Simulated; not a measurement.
# SiC: how the settings move a single-point run

How sensitive is a single-point run of SiC to its settings? A reference run comes first, then six runs with altered input. The cell is built on a prototype (CsCl type) and needn't be the phase found in nature.

Program: an electronic-structure code. Level of theory: reference: DFT, r2SCAN, plane waves, PAW. These are calculated values, not measurements.

2 further runs of the same task are left out: 2 that didn't finish.

### 1 The structure to begin with

Symmetry: Pm-3m, No. 221, cubic system. Conventional cell: a = 2.620 Å, b = 2.620 Å, c = 2.620 Å, α = 90.00°, β = 90.00°, γ = 90.00°. Si (site symmetry m-3m) is surrounded by 8 C at 2.27 Å. C (site symmetry m-3m) has 8 Si at 2.27 Å as nearest neighbours.

Coordinates:

```
CELL_PARAMETERS angstrom
2.62012 0.00000 0.00000
0.00000 2.62012 0.00000
0.00000 0.00000 2.62012
ATOMIC_POSITIONS crystal
Si 0.00000 0.00000 0.00000
C 0.50000 0.50000 0.50000
```

### 2 Reference

Contents of input.yaml:

```yaml
crystal:
  lattice:
    - [2.6201228651, 0.0, 0.0]
    - [0.0, 2.6201228651, 0.0]
    - [0.0, 0.0, 2.6201228651]
  atoms:
    - { symbol: Si, position: [0.0, 0.0, 0.0] }
    - { symbol: C, position: [0.5, 0.5, 0.5] }
kpoints:
  mp_grid: { grid: [6, 6, 6] }
hamiltonian:
  xc: r2scan
scf:
  occupations: { method: fermi_dirac, width: 0.02 }
  n_extra_bands: 4
output:
  forces: true
  stress: true
  eigenvalues: true
```

Launch:

```bash
dft run input.yaml --threads 4 --pin off --max-ram 3686MiB --backend cpu --events-out ev --progress --plain --runs-dir out
```

What it wrote, shortened:

```text
Warning: RAYON_NUM_THREADS=4 ignored (pool sized by the plan → 4); use --threads N
scf.n_extra_bands = 4 over 4 filled bands (N_el = 8.0): the run solves 8 bands
[...]
Pseudopotentials: kind: paw
Pseudopotential: Si, paw, valence charge 4, recommended cutoff 500 eV (meta_gga), Si.paw
Pseudopotential: C, paw, valence charge 4, recommended cutoff 500 eV (meta_gga), C.paw
Functional definition: r2SCAN
[...]
Crystal: 2 atoms, lattice volume = 17.987 Å³
Basis set: ecut = 500 eV, 461 PW (Γ), exchange–correlation on 80×80×80 points (64 copies of the dense FFT grid, shifted against one another)
Bands: 8, of which v1, the nominal top of the filled ones, is band 4 counted from 1 (3 counted from 0)
Symmetry: 48 space group operations
Space group: Pm-3m (ITA 221), of the structure as read, at distance tolerance 2.6e-5 Å
k-points: 20 of 216
[...]
SCF iter   1: F=—  HF=-886.661068 eV  |F-HF|=—  |Δ(HF+E_count)|=         —  Δρ=1.55e-2  dr2=3.94e-2  dr2_τ=3.92e-2  ethr=1.77e-3  ⟨swp⟩=5.8  Hψ=1250  notcnv=0
[...]
SCF iter   6: F=-886.696630 eV  HF=-886.696630 eV  |F-HF|=2.45e-9  |Δ(HF+E_count)|=   1.42e-7  Δρ=7.36e-6  dr2=1.05e-8  dr2_τ=3.64e-10  ethr=9.23e-10  ⟨swp⟩=2.8  Hψ=598  notcnv=0
[...]
SCF converged after 6 iterations
Free energy (F): -886.696630 eV
[...]
E sigma→0 (E₀):  -886.695955 eV
Entropy (-TS):   -0.001349 eV (-0.674 meV/atom)
Fermi energy:    13.039560 eV
[...]
--- Forces (eV/Å), atoms counted from 1 ---
  atom   1  Si    -0.00000000    -0.00000000    -0.00000000
  atom   2  C      0.00000000     0.00000000    -0.00000000
[...]
--- Stress (GPa, compression-positive) ---
       -0.409998       0.000000       0.000000
        0.000000      -0.409998       0.000000
       -0.000000       0.000000      -0.409998
  P = ⅓ Tr σ = -0.4100 GPa (-4.100 kbar)
--- Band table (eV; the first three rows and the last of 20) ---
  k-point 0: bands = ["-5.7554", "11.9216", "11.9216", "11.9216", "15.1438", "18.2767", "18.2767", "27.2485"]
[...]
```

It took 0.82 s on 4 threads of Arm Neoverse N1, shared host; peak memory 0.28 GiB.

### 3 Variant: ecutwfc 750

Changes to input.yaml since step 2:

```diff
@@ -19 +19,3 @@
   eigenvalues: true
+basis:
+  ecutwfc: 750
```

Launch:

```bash
dft run input.yaml --threads 4 --pin off --max-ram 3686MiB --backend cpu --events-out ev --progress --plain --runs-dir out
```

What it wrote, shortened:

```text
Warning: RAYON_NUM_THREADS=4 ignored (pool sized by the plan → 4); use --threads N
scf.n_extra_bands = 4 over 4 filled bands (N_el = 8.0): the run solves 8 bands
[...]
[... 4 set-up lines as earlier in the session ...]
[...]
Crystal: 2 atoms, lattice volume = 17.987 Å³
Basis set: ecut = 750 eV, 847 PW (Γ), exchange–correlation on 96×96×96 points (64 copies of the dense FFT grid, shifted against one another)
Bands: 8, of which v1, the nominal top of the filled ones, is band 4 counted from 1 (3 counted from 0)
[... 2 set-up lines as earlier in the session ...]
k-points: 20 of 216
[...]
SCF iter   1: F=—  HF=-886.663637 eV  |F-HF|=—  |Δ(HF+E_count)|=         —  Δρ=1.56e-2  dr2=3.96e-2  dr2_τ=3.91e-2  ethr=1.77e-3  ⟨swp⟩=6.0  Hψ=1261  notcnv=0
[...]
SCF iter   6: F=-886.699031 eV  HF=-886.699031 eV  |F-HF|=1.32e-9  |Δ(HF+E_count)|=   1.54e-7  Δρ=6.94e-6  dr2=8.55e-9  dr2_τ=2.64e-10  ethr=9.57e-10  ⟨swp⟩=3.0  Hψ=630  notcnv=0
[...]
SCF converged after 6 iterations
Free energy (F): -886.699031 eV
[...]
E sigma→0 (E₀):  -886.698357 eV
Entropy (-TS):   -0.001348 eV (-0.674 meV/atom)
Fermi energy:    13.039404 eV
[...]
--- Forces (eV/Å), atoms counted from 1 ---
  atom   1  Si    -0.00000000    -0.00000000    -0.00000000
  atom   2  C      0.00000000     0.00000000     0.00000000
[...]
--- Stress (GPa, compression-positive) ---
       -0.400377       0.000000       0.000000
        0.000000      -0.400377       0.000000
        0.000000       0.000000      -0.400377
  P = ⅓ Tr σ = -0.4004 GPa (-4.004 kbar)
--- Band table (eV; the first three rows and the last of 20) ---
  k-point 0: bands = ["-5.7554", "11.9212", "11.9212", "11.9212", "15.1428", "18.2770", "18.2770", "27.2479"]
[...]
```

It took 1 s on 4 threads of Arm Neoverse N1, shared host; peak memory 0.32 GiB.

Changing the cutoff moves the energy by -1.2 meV/atom. More plane waves (750 against 500 eV) lower the energy, so the reference carries about that much basis error.

### 4 Changed: occupations.method gaussian, occupations.width 0.2

Changes to input.yaml since step 2:

```diff
@@ -13,3 +13,3 @@
 scf:
-  occupations: { method: fermi_dirac, width: 0.02 }
+  occupations: { method: gaussian, width: 0.2 }
   n_extra_bands: 4
```

Launch:

```bash
dft run input.yaml --threads 4 --pin off --max-ram 3686MiB --backend cpu --events-out ev --progress --plain --runs-dir out
```

What it wrote, shortened:

```text
Warning: RAYON_NUM_THREADS=4 ignored (pool sized by the plan → 4); use --threads N
scf.n_extra_bands = 4 over 4 filled bands (N_el = 8.0): the run solves 8 bands
[...]
[... 4 set-up lines as earlier in the session ...]
[...]
Crystal: 2 atoms, lattice volume = 17.987 Å³
Basis set: ecut = 500 eV, 461 PW (Γ), exchange–correlation on 80×80×80 points (64 copies of the dense FFT grid, shifted against one another)
Bands: 8, of which v1, the nominal top of the filled ones, is band 4 counted from 1 (3 counted from 0)
[... 2 set-up lines as earlier in the session ...]
k-points: 20 of 216
[...]
SCF iter   1: F=—  HF=-886.666556 eV  |F-HF|=—  |Δ(HF+E_count)|=         —  Δρ=1.53e-2  dr2=3.80e-2  dr2_τ=3.95e-2  ethr=1.77e-3  ⟨swp⟩=5.2  Hψ=1195  notcnv=0
[...]
SCF iter   6: F=-886.701801 eV  HF=-886.701801 eV  |F-HF|=5.20e-9  |Δ(HF+E_count)|=   1.99e-7  Δρ=5.87e-6  dr2=2.84e-9  dr2_τ=2.50e-10  ethr=1.25e-9  ⟨swp⟩=5.3  Hψ=837  notcnv=0
[...]
SCF converged after 6 iterations
Free energy (F): -886.701801 eV
[...]
E sigma→0 (E₀):  -886.696618 eV
Entropy (-TS):   -0.010367 eV (-5.184 meV/atom)
Fermi energy:    13.140958 eV
[...]
--- Forces (eV/Å), atoms counted from 1 ---
  atom   1  Si    -0.00000000     0.00000000     0.00000000
  atom   2  C      0.00000000    -0.00000000     0.00000000
[...]
--- Stress (GPa, compression-positive) ---
       -0.315168       0.000000       0.000000
       -0.000000      -0.315168       0.000000
        0.000000       0.000000      -0.315168
  P = ⅓ Tr σ = -0.3152 GPa (-3.152 kbar)
--- Band table (eV; the first three rows and the last of 20) ---
  k-point 0: bands = ["-5.7570", "11.9175", "11.9175", "11.9175", "15.1412", "18.2781", "18.2781", "27.2474"]
[...]
```

Run time: 0.83 s. Hardware: 4 threads of Arm Neoverse N1, shared host; peak memory 0.28 GiB.

Changing the smearing hardly moves the energy: -0.3 meV/atom.

### 5 Changed: occupations.method cold, occupations.width 0.2

Changes to input.yaml since step 2:

```diff
@@ -13,3 +13,3 @@
 scf:
-  occupations: { method: fermi_dirac, width: 0.02 }
+  occupations: { method: cold, width: 0.2 }
   n_extra_bands: 4
```

Launch:

```bash
dft run input.yaml --threads 4 --pin off --max-ram 3686MiB --backend cpu --events-out ev --progress --plain --runs-dir out
```

What it wrote, shortened:

```text
Warning: RAYON_NUM_THREADS=4 ignored (pool sized by the plan → 4); use --threads N
scf.n_extra_bands = 4 over 4 filled bands (N_el = 8.0): the run solves 8 bands
[...]
[... 4 set-up lines as earlier in the session ...]
[...]
Crystal: 2 atoms, lattice volume = 17.987 Å³
Basis set: ecut = 500 eV, 461 PW (Γ), exchange–correlation on 80×80×80 points (64 copies of the dense FFT grid, shifted against one another)
Bands: 8, of which v1, the nominal top of the filled ones, is band 4 counted from 1 (3 counted from 0)
[... 2 set-up lines as earlier in the session ...]
k-points: 20 of 216
[...]
SCF converged after 6 iterations
Stability not checked: this state was not tested for a lower state beside it, because cold or Methfessel-Paxton smearing, or corrected tetrahedra, fill the levels in a way that the test cannot read (fill_not_monotonic; see scf.lower_state_search)
Free energy (F): -886.693225 eV
[...]
E sigma→0 (E₀):  -886.694448 eV
Entropy (-TS):   0.003669 eV (1.835 meV/atom)
Fermi energy:    13.103642 eV
[...]
--- Forces (eV/Å), atoms counted from 1 ---
  atom   1  Si    -0.00000000    -0.00000000    -0.00000000
  atom   2  C      0.00000000    -0.00000000    -0.00000000
[...]
--- Stress (GPa, compression-positive) ---
       -0.467001       0.000000      -0.000000
        0.000000      -0.467001       0.000000
        0.000000       0.000000      -0.467001
  P = ⅓ Tr σ = -0.4670 GPa (-4.670 kbar)
--- Band table (eV; the first three rows and the last of 20) ---
  k-point 0: bands = ["-5.7547", "11.9224", "11.9224", "11.9224", "15.1446", "18.2770", "18.2770", "27.2488"]
[...]
```

Wall time 0.83 s (4 threads of Arm Neoverse N1, shared host); peak memory 0.28 GiB.

Changing the smearing moves the energy by +0.8 meV/atom (σ→0 values).

### 6 Changed: occupations.method cold, occupations.width 0.001

Changes to input.yaml since step 2:

```diff
@@ -13,3 +13,3 @@
 scf:
-  occupations: { method: fermi_dirac, width: 0.02 }
+  occupations: { method: cold, width: 0.001 }
   n_extra_bands: 4
```

Launch:

```bash
dft run input.yaml --threads 4 --pin off --max-ram 3686MiB --backend cpu --events-out ev --progress --plain --runs-dir out
```

What it wrote, shortened:

```text
Warning: RAYON_NUM_THREADS=4 ignored (pool sized by the plan → 4); use --threads N
scf.n_extra_bands = 4 over 4 filled bands (N_el = 8.0): the run solves 8 bands
[...]
[... 4 set-up lines as earlier in the session ...]
[...]
Crystal: 2 atoms, lattice volume = 17.987 Å³
Basis set: ecut = 500 eV, 461 PW (Γ), exchange–correlation on 80×80×80 points (64 copies of the dense FFT grid, shifted against one another)
Bands: 8, of which v1, the nominal top of the filled ones, is band 4 counted from 1 (3 counted from 0)
[... 2 set-up lines as earlier in the session ...]
k-points: 20 of 216
[...]
SCF converged after 6 iterations
Stability not checked: this state was not tested for a lower state beside it, because cold or Methfessel-Paxton smearing, or corrected tetrahedra, fill the levels in a way that the test cannot read (fill_not_monotonic; see scf.lower_state_search)
Free energy (F): -886.695371 eV
[...]
E sigma→0 (E₀):  -886.695367 eV
Entropy (-TS):   -0.000010 eV (-0.005 meV/atom)
Fermi energy:    13.017188 eV
[...]
--- Forces (eV/Å), atoms counted from 1 ---
  atom   1  Si    -0.00000000    -0.00000000    -0.00000000
  atom   2  C      0.00000000    -0.00000000    -0.00000000
[...]
--- Stress (GPa, compression-positive) ---
       -0.424474       0.000000       0.000000
        0.000000      -0.424474       0.000000
        0.000000       0.000000      -0.424474
  P = ⅓ Tr σ = -0.4245 GPa (-4.245 kbar)
--- Band table (eV; the first three rows and the last of 20) ---
  k-point 0: bands = ["-5.7551", "11.9222", "11.9222", "11.9222", "15.1442", "18.2766", "18.2766", "27.2487"]
[...]
```

Wall time 0.86 s (4 threads of Arm Neoverse N1, shared host); peak memory 0.28 GiB.

Changing the smearing hardly moves the energy: +0.3 meV/atom.

### 7 A further run, with the input changed

Changes to input.yaml since step 2:

```diff
@@ -14,3 +14,3 @@
   occupations: { method: fermi_dirac, width: 0.02 }
-  n_extra_bands: 4
+  n_extra_bands: 0
 output:
```

Launch:

```bash
dft run input.yaml --threads 4 --pin off --max-ram 3686MiB --backend cpu --events-out ev --progress --plain --runs-dir out
```

What it wrote:

```text
Error: inconsistent input (scf.n_extra_bands, scf.occupations.method): n_bands = 4 leaves no empty band above the 4 bands per channel that the deck's 8 electrons occupy, and the occupations search for the Fermi level (a smearing at a finite width, or tetrahedra): a level found among occupied bands alone can fill a metal as an insulator; raise scf.n_extra_bands until at least 5 bands are solved (omitted, it auto-derives to 8) (see scf.n_extra_bands in the input reference)
```

Run time: 0.14 s. Hardware: 4 threads of Arm Neoverse N1, shared host; peak memory 0.077 GiB.

### 8 Diagnosis

Nothing was computed: the input was turned down at the start. It says: «inconsistent input (scf.n_extra_bands, scf.occupations.method): n_bands = 4 leaves no empty band above the 4 bands per channel that the deck's 8 electrons occupy ...»

The suspect setting: scf.n_extra_bands is 0. Too few bands are solved: occupations with a smearing or a moment need empty bands above the filled ones.

Fix: set scf.n_extra_bands to 4.

### 9 Changed: ecutrho_ratio 8

Changes to input.yaml since step 2:

```diff
@@ -15,2 +15,3 @@
   n_extra_bands: 4
+  max_iter: 95
 output:
@@ -19 +20,3 @@
   eigenvalues: true
+basis:
+  ecutrho_ratio: 8
```

Launch:

```bash
dft run input.yaml --threads 4 --pin off --max-ram 3686MiB --backend cpu --events-out ev --progress --plain --runs-dir out
```

What it wrote, shortened:

```text
Warning: RAYON_NUM_THREADS=4 ignored (pool sized by the plan → 4); use --threads N
scf.n_extra_bands = 4 over 4 filled bands (N_el = 8.0): the run solves 8 bands
[...]
[... 4 set-up lines as earlier in the session ...]
[...]
Crystal: 2 atoms, lattice volume = 17.987 Å³
Basis set: ecut = 500 eV, 461 PW (Γ), exchange–correlation on 120×120×120 points (64 copies of the dense FFT grid, shifted against one another)
Bands: 8, of which v1, the nominal top of the filled ones, is band 4 counted from 1 (3 counted from 0)
[... 2 set-up lines as earlier in the session ...]
k-points: 20 of 216
[...]
SCF iter   1: F=—  HF=-886.661097 eV  |F-HF|=—  |Δ(HF+E_count)|=         —  Δρ=1.55e-2  dr2=3.94e-2  dr2_τ=3.92e-2  ethr=1.77e-3  ⟨swp⟩=5.8  Hψ=1249  notcnv=0
[...]
SCF iter   6: F=-886.696629 eV  HF=-886.696629 eV  |F-HF|=1.95e-9  |Δ(HF+E_count)|=   1.49e-7  Δρ=7.13e-6  dr2=9.50e-9  dr2_τ=3.31e-10  ethr=9.09e-10  ⟨swp⟩=2.8  Hψ=599  notcnv=0
[...]
SCF converged after 6 iterations
Free energy (F): -886.696629 eV
[...]
E sigma→0 (E₀):  -886.695954 eV
Entropy (-TS):   -0.001349 eV (-0.674 meV/atom)
Fermi energy:    13.039561 eV
[...]
--- Forces (eV/Å), atoms counted from 1 ---
  atom   1  Si    -0.00000000     0.00000000    -0.00000000
  atom   2  C      0.00000000    -0.00000000    -0.00000000
[...]
--- Stress (GPa, compression-positive) ---
       -0.409926       0.000000       0.000000
       -0.000000      -0.409926       0.000000
        0.000000       0.000000      -0.409926
  P = ⅓ Tr σ = -0.4099 GPa (-4.099 kbar)
--- Band table (eV; the first three rows and the last of 20) ---
  k-point 0: bands = ["-5.7554", "11.9216", "11.9216", "11.9216", "15.1438", "18.2767", "18.2767", "27.2485"]
[...]
```

Wall time 1.1 s (4 threads of Arm Neoverse N1, shared host); peak memory 0.37 GiB.

Changing the numerical grids hardly moves the energy: 0.0 meV/atom.

### 10 Comparison

| run | ending | energy change | pressure (GPa) | gap (eV) | force (eV/Å) | cycles | time |
| --- | --- | --- | --- | --- | --- | --- | --- |
| reference | converged | 0 | -0.4 | 0.00 | 0.00 | 6 | 0.82 s |
| 1: ecutwfc 750 | converged | -1.2 meV/atom | -0.4 | 0.00 | 0.00 | 6 | 1 s |
| 2: occupations.method gaussian, occupations.width 0.2 | converged | -0.3 meV/atom (σ→0) | -0.3 | 0.00 | 0.00 | 6 | 0.83 s |
| 3: occupations.method cold, occupations.width 0.2 | converged | +0.8 meV/atom (σ→0) | -0.5 | 0.00 | 0.00 | 6 | 0.83 s |
| 4: occupations.method cold, occupations.width 0.001 | converged | +0.3 meV/atom (σ→0) | -0.4 | 0.00 | 0.00 | 6 | 0.86 s |
| 5: n_extra_bands 0 | refused | - | - | - | - | - | 0.14 s |
| 6: ecutrho_ratio 8 | converged | 0.0 meV/atom | -0.4 | 0.00 | 0.00 | 6 | 1.1 s |

Residual by cycle in the longest SCF loop of each run; runs are numbered as in the table. The quantity is the density residual dr2, in eV.

| cycle | reference | run 1 | run 2 | run 3 | run 4 | run 6 |
| --- | --- | --- | --- | --- | --- | --- |
| 1 | 0.0394 | 0.0396 | 0.038 | 0.0391 | 0.0403 | 0.0394 |
| 2 | 0.00561 | 0.00569 | 0.00472 | 0.00701 | 0.00599 | 0.00562 |
| 3 | 7.5e-4 | 7.6e-4 | 6.8e-4 | 8.1e-4 | 7.9e-4 | 7.5e-4 |
| 4 | 5.4e-5 | 5.5e-5 | 7.5e-6 | 1.3e-5 | 7.7e-5 | 5.4e-5 |
| 5 | 7.4e-8 | 7.7e-8 | 1.8e-7 | 1.6e-7 | 2.0e-7 | 7.3e-8 |
| 6 | 1.0e-8 | 8.6e-9 | 2.8e-9 | 7.5e-9 | 1.2e-8 | 9.5e-9 |

The pressure spans -0.5 to -0.3 GPa over the reference and the converged variants. 1 of the 6 altered inputs did not end normally.
